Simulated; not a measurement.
## H-CC-F chair bilayer (AA) in a perpendicular field

Wanted: the out-of-plane response of the H-CC-F chair bilayer (AA). A positive field points along +c.

Calculated with an electronic-structure code; plane-wave DFT, PBEsol-D3(BJ), built-in PAW, in the first sound run; inputs show where later runs differ.

## (1) The starting structure

The cell holds 8 atoms: 2 F, 4 C and 2 H. Its edges and angles: a = 2.508 Å, b = 2.508 Å, c = 47.613 Å, α = 90.0°, β = 90.0°, γ = 120.0°. Regions: layer 1: H-CC-F chair, 4 atoms (1 F, 2 C and 1 H); layer 2: H-CC-F chair, 4 atoms (1 F, 2 C and 1 H). Vacuum lies along c.

## (2) Relaxing the slab

The starting cell is a guess, so the in-plane lattice and the atoms are relaxed first, with the slab cut off from its images along the normal.

Contents of input.yaml:

```yaml
crystal:
  lattice:
    - [2.508, 0.0, 0.0]
    - [-1.254, 2.1719917127, 0.0]
    - [0.0, 0.0, 47.6133333323]
  atoms:
    - { symbol: F, position: [0.6666666667, 0.3333333333, 0.412699524] }
    - { symbol: C, position: [0.6666666667, 0.3333333333, 0.440632876] }
    - { symbol: C, position: [0.3333333333, 0.6666666667, 0.4512741529] }
    - { symbol: H, position: [0.3333333333, 0.6666666667, 0.4737468496] }
    - { symbol: F, position: [0.6666666667, 0.3333333333, 0.5262531504] }
    - { symbol: C, position: [0.6666666667, 0.3333333333, 0.5541865024] }
    - { symbol: C, position: [0.3333333333, 0.6666666667, 0.5648277793] }
    - { symbol: H, position: [0.3333333333, 0.6666666667, 0.587300476] }
  periodic: [true, true, false]
kpoints:
  mp_grid: { grid: [18, 18, 1] }
hamiltonian:
  xc: pbesol
  dispersion: d3bj
scf:
  occupations: { method: fermi_dirac, width: 0.05 }
  convergence: { dr2_threshold: 1.0e-09 }
relax:
  f_tol: 0.004
  max_steps: 90
  cell: {}
output:
  write_potential: true
  write_density: true
  volumetric_format: npy
```

Run with:

```sh
dft run input.yaml --threads 4 --pin off --max-ram 6144MiB --backend cpu --events-out ev --progress --plain --runs-dir out
```

Numbers of over 12 decimals in the logs are rounded to 6 here.

The log of the run:

```text
Warning: relax.cell: scf.convergence.dr2_threshold = 1e-9 eV is looser than the 2.38536688879e-10 eV advised for a relaxation that steers and ends on the stress (1e-10 eV for each atom of the cell: 8, times the square of relax.cell.stress_2d_tol = 0.05 N/m over 18.3 Å (the atoms' height at the walk's start and 5 Å past either face), 2.730e-2 GPa, over a crystal's default 0.05). What an SCF threshold leaves in a stress goes as its square root, and in the free energy as the threshold itself, and one threshold admits the most on a small cell: [figures from the program's tests cut] Set scf.convergence.dr2_threshold to 2.38536688879e-10 eV or tighter. [rest of the remark cut]
Engine: dft, aarch64-unknown-linux-gnu
Pseudopotentials: kind: paw
Pseudopotential: F, paw, valence charge 7, recommended cutoff 420 eV (normal), F.paw
Pseudopotential: C, paw, valence charge 4, recommended cutoff 420 eV (normal), C.paw
Pseudopotential: H, paw, valence charge 1, recommended cutoff 420 eV (normal), H.paw
Functional definition: PBEsol
  exchange = pbesol_x
  correlation = pbesol_c
Crystal: 8 atoms, lattice volume = 259.367 Å³
Basis set: ecut = 420 eV, 5061 PW (Γ), exchange–correlation on 36×36×640 points (8 copies of the dense FFT grid, shifted against one another)
Bands: 24, of which v1, the nominal top of the filled ones, is band 16 counted from 1 (15 counted from 0)
Symmetry: 6 space group operations
Space group: P3m1 (ITA 156), of the structure as read, at distance tolerance 6.4e-5 Å
k-points: 37 of 324 (time reversal used)
Non-local potential: F, projectors of the file, l = 0: 2, l = 1: 2, l = 2: 1
Non-local potential: C, projectors of the file, l = 0: 2, l = 1: 2, l = 2: 1
Non-local potential: H, projectors of the file, l = 0: 2, l = 1: 1
PAW form: soft (Blöchl's): semilocal exchange-correlation on the pseudo side does not see the compensation charge
PAW frozen core: F, regenerated for the run's functional, and the local potential with it (the file was generated under x = pbe(κ = 0.804, μ = 0.219515), c = pbe(β = 0.066725))
PAW frozen core: C, regenerated for the run's functional, and the local potential with it (the file was generated under x = pbe(κ = 0.804, μ = 0.219515), c = pbe(β = 0.066725))
PAW one-centre angular grid: F, 110 points (default); XC on 64 Gauss nodes
PAW one-centre angular grid: C, 110 points (default); XC on 64 Gauss nodes
PAW one-centre angular grid: H, 110 points (default); XC on 64 Gauss nodes
Initial density: superposition of atomic densities (neutral atoms: chi_scale 0, normalization atom), corrected by the library's trained network
Initial wavefunctions: pseudopotential atomic-orbital guess
Functional: x = pbesol(κ = 0.804, μ = 0.123457), c = pbesol(β = 0.046)
SCF iter   1: F=—  HF=-2617.839519 eV  |F-HF|=—  |Δ(HF+E_count)|=         —  Δρ=4.53e-3  dr2=3.67e-1  ethr=1.77e-3  ⟨swp⟩=13.5  Hψ=7836  notcnv=0  defer=26
preconditioner: auto → Resta (q_TF=auto, 1.925 Å⁻¹)  ε∞=1.6  [insulator: Δε(μ)=1.987 eV  Ē_g=17.180 eV  σ=0.050 eV  W_gap=1.00  n_scr=28 (ndim 8)  ℏωp=13.0 eV  f_vac=0.768  D(μ)=0.00/eV (n_scr^D=0)  ε∞_Penn≈1.6  vacuum switching on, ρ_ref=2.1e-2 e/Å³]
SCF iter   2: F=—  HF=-2617.950823 eV  |F-HF|=—  |Δ(HF+E_count)|=   1.11e-1  Δρ=1.03e-2  dr2=7.94e0  ethr=1.15e-3  ⟨swp⟩=4.3  Hψ=1873  notcnv=0  defer=99  recentre
preconditioner: auto → LDOS  [metal: Δε(μ)=0.010 eV  Ē_g=14.437 eV  σ=0.050 eV  W_gap=0.05  n_scr=28 (ndim 8)  ℏωp=12.6 eV  f_vac=0.770  D(μ)=1.02/eV (n_scr^D=12)  β→1.0]
SCF iter   3: F=—  HF=-2617.817764 eV  |F-HF|=—  |Δ(HF+E_count)|=   1.33e-1  Δρ=3.37e-3  dr2=2.96e-1  ethr=1.15e-3  ⟨swp⟩=3.6  Hψ=1805  notcnv=0  defer=64
SCF iter   4: F=—  HF=-2617.779361 eV  |F-HF|=—  |Δ(HF+E_count)|=   3.84e-2  Δρ=2.52e-3  dr2=1.80e-1  ethr=9.24e-4  ⟨swp⟩=2.4  Hψ=1366  notcnv=0  defer=92
SCF iter   5: F=—  HF=-2617.743369 eV  |F-HF|=—  |Δ(HF+E_count)|=   3.60e-2  Δρ=5.68e-4  dr2=4.50e-3  ethr=5.63e-4  ⟨swp⟩=4.6  Hψ=1581  notcnv=0  defer=105
SCF iter   6: F=—  HF=-2617.744950 eV  |F-HF|=—  |Δ(HF+E_count)|=   1.58e-3  Δρ=6.01e-4  dr2=3.23e-2  ethr=1.41e-5  ⟨swp⟩=3.9  Hψ=2401  notcnv=0  defer=107
SCF iter   7: F=—  HF=-2617.745581 eV  |F-HF|=—  |Δ(HF+E_count)|=   6.30e-4  Δρ=5.75e-4  dr2=3.87e-2  ethr=1.41e-5  ⟨swp⟩=3.2  Hψ=1482  notcnv=0  defer=106
SCF iter   8: F=—  HF=-2617.744306 eV  |F-HF|=—  |Δ(HF+E_count)|=   1.27e-3  Δρ=3.30e-4  dr2=1.24e-2  ethr=1.41e-5  ⟨swp⟩=2.2  Hψ=1372  notcnv=0  defer=93
SCF iter   9: F=—  HF=-2617.743847 eV  |F-HF|=—  |Δ(HF+E_count)|=   4.59e-4  Δρ=5.71e-5  dr2=2.35e-4  ethr=1.41e-5  ⟨swp⟩=2.1  Hψ=1124  notcnv=0  defer=93
SCF iter  10: F=—  HF=-2617.743833 eV  |F-HF|=—  |Δ(HF+E_count)|=   1.35e-5  Δρ=1.20e-5  dr2=1.46e-6  ethr=7.34e-7  ⟨swp⟩=2.0  Hψ=1237  notcnv=0  defer=93
SCF iter  11: F=—  HF=-2617.743858 eV  |F-HF|=—  |Δ(HF+E_count)|=   2.43e-5  Δρ=7.04e-6  dr2=8.21e-7  ethr=4.57e-9  ⟨swp⟩=3.5  Hψ=1849  notcnv=0  defer=94
SCF iter  12: F=—  HF=-2617.743858 eV  |F-HF|=—  |Δ(HF+E_count)|=   7.54e-7  Δρ=4.64e-6  dr2=5.89e-7  ethr=2.57e-9  ⟨swp⟩=2.6  Hψ=1341  notcnv=0  defer=94
SCF iter  13: F=—  HF=-2617.743859 eV  |F-HF|=—  |Δ(HF+E_count)|=   1.37e-7  Δρ=2.79e-6  dr2=1.43e-7  ethr=1.84e-9  ⟨swp⟩=1.4  Hψ=812  notcnv=0  defer=94
SCF iter  14: F=—  HF=-2617.743859 eV  |F-HF|=—  |Δ(HF+E_count)|=   2.13e-7  Δρ=1.15e-6  dr2=3.38e-8  ethr=4.46e-10  ⟨swp⟩=2.2  Hψ=1112  notcnv=0  defer=94
SCF iter  15: F=—  HF=-2617.743859 eV  |F-HF|=—  |Δ(HF+E_count)|=   2.56e-8  Δρ=5.48e-7  dr2=2.18e-8  ethr=1.06e-10  ⟨swp⟩=2.1  Hψ=1026  notcnv=0  defer=94
SCF iter  16: F=—  HF=-2617.743859 eV  |F-HF|=—  |Δ(HF+E_count)|=   1.85e-9  Δρ=4.02e-7  dr2=7.04e-9  ethr=6.82e-11  ⟨swp⟩=1.7  Hψ=940  notcnv=0  defer=94
SCF iter  17: F=-2617.743859 eV  HF=-2617.743859 eV  |F-HF|=2.35e-10  |Δ(HF+E_count)|=  5.05e-10  Δρ=2.48e-7  dr2=7.31e-10  ethr=3.13e-12  ⟨swp⟩=9.2  Hψ=6314  notcnv=0
SCF 1 converged in 17 iterations: F = -2617.743859 eV  dr2 = 7.31e-10
  greatest PAW one-centre occupation: 0.934 electrons in one spin orbital (limit 2), on the F atom at site 0 (counted from 0), in its partial waves of l = 0
relax step   1: F+E_penalty+E_count = -2617.74385878 eV  Δ(F+E_penalty+E_count) = +0.000e0 eV  max|allowed force component| = 2.083e0 eV/Å  Δτ_max = 0.0000 Å  P = +8.631 N/m  Ω = 259.367 Å³  fix = [c, alpha, beta]  reactions: c +0.000 N/m  (17 SCF iters, accepted)
Crystal: 8 atoms, lattice volume = 265.551 Å³
Basis set: ecut = 420 eV, 5289 PW (Γ), exchange–correlation on 36×36×640 points (8 copies of the dense FFT grid, shifted against one another)
Initial density: handed on by an earlier stage of this run
[...]
relax step   6: F+E_penalty+E_count = -2617.89287544 eV  Δ(F+E_penalty+E_count) = -4.463e-5 eV  max|allowed force component| = 2.691e-2 eV/Å  Δτ_max = 0.0008 Å  P = -0.013 N/m  Ω = 266.746 Å³  energy of the carried Pulay correction = -1.071e-2 eV  fix = [c, alpha, beta]  (8 SCF iters, rejected (line search))
[...]
relax step   7: F+E_penalty+E_count = -2617.89291135 eV  Δ(F+E_penalty+E_count) = -8.054e-5 eV  max|allowed force component| = 3.551e-4 eV/Å  Δτ_max = 0.0002 Å  P = -0.009 N/m  Ω = 266.731 Å³  energy of the carried Pulay correction = -1.068e-2 eV  fix = [c, alpha, beta]  reactions: c -0.000 N/m  (7 SCF iters, accepted)
[...]
relax step   8: F+E_penalty+E_count = -2617.90569650 eV  Δ(F+E_penalty+E_count) = -1.279e-2 eV  max|allowed force component| = 3.310e-3 eV/Å  Δτ_max = 0.0000 Å  P = +0.443 N/m  Ω = 266.731 Å³  fix = [c, alpha, beta]  reactions: c +0.000 N/m  stress off target by 4.43e-1 N/m on what of the cell is left free  SCF on the basis re-selected at this cell (its energy is not comparable with the rows above)  (11 SCF iters)
[...]
relax step   9: F+E_penalty+E_count = -2617.90525886 eV  Δ(F+E_penalty+E_count) = +4.376e-4 eV  max|allowed force component| = 2.107e-3 eV/Å  Δτ_max = 0.0008 Å  P = +0.023 N/m  Ω = 267.120 Å³  energy of the carried Pulay correction = -5.562e-4 eV  fix = [c, alpha, beta]  reactions: c +0.000 N/m  (9 SCF iters, accepted)
iter 1 solved again at ethr=3.07e-7 eV; its pass at ethr=3.10e-3 eV (dr2=9.81e-5 eV) is discarded
SCF iter   1: F=—  HF=-2617.905615 eV  |F-HF|=—  |Δ(HF+E_count)|=         —  Δρ=1.47e-5  dr2=1.78e-6  ethr=3.07e-7  ⟨swp⟩=5.5  Hψ=11543  notcnv=0
preconditioner: auto → LDOS  [metal: Δε(μ)=0.033 eV  Ē_g=14.934 eV  σ=0.050 eV  W_gap=0.16  n_scr=28 (ndim 8)  ℏωp=12.4 eV  f_vac=0.775  D(μ)=0.47/eV (n_scr^D=8)  β→1.0]
SCF iter   2: F=—  HF=-2617.905793 eV  |F-HF|=—  |Δ(HF+E_count)|=   1.78e-4  Δρ=4.74e-6  dr2=5.24e-7  ethr=5.57e-9  ⟨swp⟩=3.5  Hψ=2040  notcnv=0
SCF iter   3: F=—  HF=-2617.905790 eV  |F-HF|=—  |Δ(HF+E_count)|=   3.26e-6  Δρ=1.88e-6  dr2=1.75e-7  ethr=1.64e-9  ⟨swp⟩=1.2  Hψ=921  notcnv=0
SCF iter   4: F=—  HF=-2617.905792 eV  |F-HF|=—  |Δ(HF+E_count)|=   2.61e-6  Δρ=1.24e-6  dr2=1.03e-7  ethr=5.46e-10  ⟨swp⟩=1.4  Hψ=938  notcnv=0
SCF iter   5: F=—  HF=-2617.905793 eV  |F-HF|=—  |Δ(HF+E_count)|=   7.00e-7  Δρ=8.46e-7  dr2=2.29e-8  ethr=3.21e-10  ⟨swp⟩=1.5  Hψ=964  notcnv=0
SCF iter   6: F=—  HF=-2617.905793 eV  |F-HF|=—  |Δ(HF+E_count)|=   1.23e-7  Δρ=3.82e-7  dr2=7.66e-9  ethr=7.16e-11  ⟨swp⟩=1.9  Hψ=1084  notcnv=0
iter 7 met the thresholds in force, and the SCF goes on: an eigenvalue changes by 4.30 meV, over its tolerance of 1.31 meV (output.eigenvalues, Limitations)
SCF iter   7: F=-2617.905793 eV  HF=-2617.905793 eV  |F-HF|=1.04e-7  |Δ(HF+E_count)|=   1.66e-7  Δρ=1.50e-7  dr2=7.57e-10  ethr=3.13e-12  ⟨swp⟩=16.1  Hψ=7869  notcnv=0
SCF iter   8: F=-2617.905793 eV  HF=-2617.905793 eV  |F-HF|=2.91e-11  |Δ(HF+E_count)|=   1.05e-7  Δρ=4.88e-8  dr2=2.36e-11  ethr=2.37e-12  ⟨swp⟩=11.2  Hψ=6330  notcnv=0
SCF 10 converged in 8 iterations: F = -2617.905793 eV  dr2 = 2.36e-11
relax step  10: F+E_penalty+E_count = -2617.90579318 eV  Δ(F+E_penalty+E_count) = -5.343e-4 eV  max|allowed force component| = 2.208e-3 eV/Å  Δτ_max = 0.0000 Å  P = +0.032 N/m  Ω = 267.120 Å³  fix = [c, alpha, beta]  reactions: c +0.000 N/m  stress off target by 3.18e-2 N/m on what of the cell is left free  SCF on the basis re-selected at this cell (its energy is not comparable with the rows above)  (8 SCF iters)
basis re-selected at this cell: Δ(F+E_penalty+E_count) = -5.343e-4 eV, ΔP = +0.009 N/m vs the last step (what re-selecting the basis moved, of the pressure what is left beyond the Pulay correction that the steps carried, after the strain that the cell walked since its last selection, with what the two solves' SCF thresholds leave and, on support functions, any second-order correction that the steps lacked; it is no m [...]
WARN: The output density's exchange-correlation potential varies sharply where the density is thin. Do not read a vacuum level from v_tot or v_xc, or from such a field of the output density. On a cell that repeats whose density bears no net charge and no dipole along the vacuum's axis use v_es (v_loc + v_h of the components); under efield.dipole_correction with no amplitude use v_es + v_field, which holds any externa [...]
SCF converged after 8 iterations
an eigenvalue changed by more than its tolerance at an iteration that met the thresholds in force, so the SCF went on 1 time: the last check found none over its tolerance
Free energy (F): -2617.905793 eV
Harris-Foulkes:  -2617.905793 eV  (|F-HF|=2.91e-11)
Internal energy: -2617.902049 eV  (E = F + TS)
E sigma→0 (E₀):  -2617.903921 eV
Entropy (-TS):   -0.003745 eV (-0.468 meV/atom)
Fermi energy:    -5.080608 eV
--- Per-component energies (eV) ---
  E_band       = -493.062831
  E_kinetic    = 802.889142
  E_local      = -146107.523685  (includes V_loc(G=0)·N_el)
  E_nonlocal   = 257.742510
  E_hartree    = 72588.038874
  E_xc         = -365.364073
  E_vxc        = -462.663818  (∫ρ·V_xc dr)
  E_paw        = -769.322443  (= ΣΔE_a)
  E_vpaw       = -159.587323  (= ΣTr[D̂ρ^β])
  E_aug_tail   = 0.001380  (compensation charges beyond the density's cutoff)
  E_ewald      = 70975.845218
  E_disp       = -0.378258  (pairwise vdW)
  E_core_change = 0.169287  (= ΣΔE_core)
  E_smearing   = -0.003745  (= −TS)
  E_closure    = -0.000000  (closes the sum)
  Σ components = -2617.905793   (vs F -2617.905793, Δ=0.00e0)
--- Forces (eV/Å), atoms counted from 1 ---
  atom   1  F     -0.00000000    -0.00000000    -0.00140764
  atom   2  C      0.00000000     0.00000000    -0.00065858
  atom   3  C      0.00000000    -0.00000000     0.00220803
  atom   4  H      0.00000000     0.00000000    -0.00020675
  atom   5  F     -0.00000000    -0.00000000    -0.00132758
  atom   6  C      0.00000000     0.00000000     0.00153370
  atom   7  C      0.00000000    -0.00000000    -0.00046953
  atom   8  H     -0.00000000     0.00000000     0.00032986
  max |Σ_I F_I| component: 1.50e-6 eV/Å
--- 2D stress c σ (N/m, compression-positive) ---
        0.031791      -0.000000      -0.000000
       -0.000000       0.031791      -0.000000
       -0.000000      -0.000000       0.000000
  P = ½ c Tr σ = 0.0318 N/m
--- Band table (eV; the first three rows and the last of 37) ---
  k-point 0: bands = [... 12 lower, -8.2130, -8.2130, -5.2130, -4.9814, -4.9814, -3.5602, -2.9577, -2.2670, ... 4 higher]
  k-point 1: bands = [... 12 lower, -8.3267, -8.2743, -5.2395, -5.1136, -5.0796, -3.4583, -2.8568, -2.1631, ... 4 higher]
  k-point 2: bands = [... 12 lower, -8.5801, -8.4515, -5.8691, -5.3292, -4.8340, -3.1643, -2.5639, -1.8728, ... 4 higher]
  k-point 36: bands = [... 12 lower, -11.0380, -10.7282, -8.5779, -7.5489, -0.2143, 0.2862, 2.2482, 3.2225, ... 4 higher]
  the weakly bound empty levels are not read free of the cell's end (no_gap_told)
--- Relaxed structure (8 steps of the walk, 7 accepted, 2 SCFs on fresh bases) ---
  F+E_penalty+E_count = -2617.90579318 eV   max|allowed force component| = 2.208e-3 eV/Å   (the final SCF, on the basis selected at the relaxed cell)
  cell:  # Å, volume = 267.1204 Å³
    - [2.545212, 0.0, 0]
    - [-1.272606, 2.204218, 0]
    - [0, 0, 47.6133333323]
  atoms:
    - { symbol: F, position: [0.666667, 0.333333, 0.415245] }
    - { symbol: C, position: [0.666667, 0.333333, 0.443916] }
    - { symbol: C, position: [0.333333, 0.666667, 0.454004] }
    - { symbol: H, position: [0.333333, 0.666667, 0.477227] }
    - { symbol: F, position: [0.666667, 0.333333, 0.522699] }
    - { symbol: C, position: [0.666667, 0.333333, 0.551581] }
    - { symbol: C, position: [0.333333, 0.666667, 0.561465] }
    - { symbol: H, position: [0.333333, 0.666667, 0.584785] }
```

The job ended after 56 s (4 threads of Arm Neoverse V2, shared host; peak memory 0.65 GiB).

Step by step:

| step | energy less that of the first step (eV) | largest force component (eV/Å) | volume (Å³) |
| --- | --- | --- | --- |
| 1 | 0.0000 | 2.0828 | 259.37 |
| 2 | -0.1257 | 0.8865 | 265.55 |
| 3 | -0.1477 | 0.2297 | 266.71 |
| 4 | -0.1487 | 0.0283 | 266.95 |
| 5 | -0.1490 | 0.0096 | 266.78 |
| 6 | -0.1490 | 0.0269 | 266.75 |
| 7 | -0.1491 | 0.0004 | 266.73 |
| 8* | -0.1618 | 0.0033 | 266.73 |
| 9 | -0.1614 | 0.0021 | 267.12 |
| 10* | -0.1619 | 0.0022 | 267.12 |

Relaxation steps marked * repeat the geometry before them on a plane-wave basis chosen anew for their cell, so energy and pressure can jump there. Relaxation step 6 was tried and not accepted.

Forces are held to the 6 operations that the run works with; a distortion that breaks them can't arise in this run.

| cell as run | before | after | change |
| --- | --- | --- | --- |
| a (Å) | 2.508 | 2.545 | +1.5 % |
| b (Å) | 2.508 | 2.545 | +1.5 % |

The atoms that moved most (Å, along periodic axes as changes of fractional coordinates times the final cell, across vacuum about the mean position):

| atom | dx | dy | dz | length |
| --- | --- | --- | --- | --- |
| F5 | 0.000 | 0.000 | -0.169 | 0.169 |
| H4 | 0.000 | 0.000 | 0.166 | 0.166 |
| C7 | 0.000 | 0.000 | -0.160 | 0.160 |
| C2 | 0.000 | 0.000 | 0.156 | 0.156 |
| C3 | 0.000 | 0.000 | 0.130 | 0.130 |
| C6 | 0.000 | 0.000 | -0.124 | 0.124 |
| F1 | 0.000 | 0.000 | 0.121 | 0.121 |
| H8 | 0.000 | 0.000 | -0.120 | 0.120 |

Numbers from this step:

* energy at zero smearing: -2617.9039 eV

The lattice constant a goes from 2.508 to 2.545 Å.

(Part 1 of 4 ends here.)

[Logs are printed without paths, hosts, clocks, repeated set-up lines and the standing remarks that a program may print on its own settings, such as how far it seeks lower states.]

[Hosts, paths, dates, database ids (printed as entryN), source tags and the programs' standing remarks are cut or masked in the printed files.]

[Maps of the electrostatic potential energy from the program leave out the sawtooth potential of an applied field or a dipole correction, so their vacuum need not be flat; planar profiles and work functions include it.]
